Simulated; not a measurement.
# Orderings of Os3Au on the fcc lattice

Computed with an electronic-structure code, DFT PBE, scalar-relativistic, plane waves, PAW. All cells share a 420 eV cutoff and Γ-centred k meshes spaced about 0.3 Å⁻¹ or finer (0.25 for metals, 2π included). No spin polarisation.

These are static total energies at zero pressure. Each row is a relaxed arrangement of Os and Au on shared sites of the fcc type. The column n gives the unlike atoms among the 12 nearest shared sites, averaged over those sites; energies count from the lowest row.

```csv
row,space group,source,atoms,n (of 12),V (Å³/atom),gap on mesh (eV),ΔE (meV/atom)
1,P4/mmm (No. 123),invented,4,4.00,15.14,0,0
2,Pmmm (No. 47),invented,4,5.00,15.14,0,?
3,Pm-3m (No. 221),invented,4,6.00,15.00,0,286
```

The cell of row 2:

```
Os Au
1.0
     2.76760    0.00000    0.00000
     0.00000    3.89629    0.00000
     0.00000    0.00000    5.61524
Os Au
3 1
Direct
  0.00000 0.00000 0.50000
  0.50000 0.50000 0.72875
  0.50000 0.50000 0.27125
  0.00000 0.00000 0.00000
```

Question: Take rows 1 and 3 to fix a model with nearest pairs alone, and estimate the missing value.

Answer: The slope is (286 − 0)/(6.00 − 4.00) = 143 meV/atom for each unlike neighbour. At n = 5.00 that gives 0 + (143) × (5.00 − 4.00) = 143 meV/atom. The computed value is 64 meV/atom, so the model is off by +79. Nearest pairs aren't enough here: farther pairs and the strain of relaxing around atoms of unlike size count too.

These runs have no spin–orbit coupling, which can matter for Au and Os. A magnetic state wasn't ruled out in cells without spin, among them Pm-3m. Only small cells were tried. Some candidate types were left out of the draw beforehand, so a known form may be missing.

Wall-clock times, where recorded: PBE cell relaxation (6 runs, 4 atoms), 7.7 s to 1.8 min each on one thread; PBE phonon run, 30 min on 3 threads. They ran on Arm Neoverse V2. Launch command of the longest: `dft run input.yaml --threads 3 --pin off --max-ram 7680MiB --backend cpu --events-out ev --progress --plain --runs-dir out`. The times give a sense of scale, and aren't a controlled comparison. The hosts were shared with other jobs. The program was a development build.
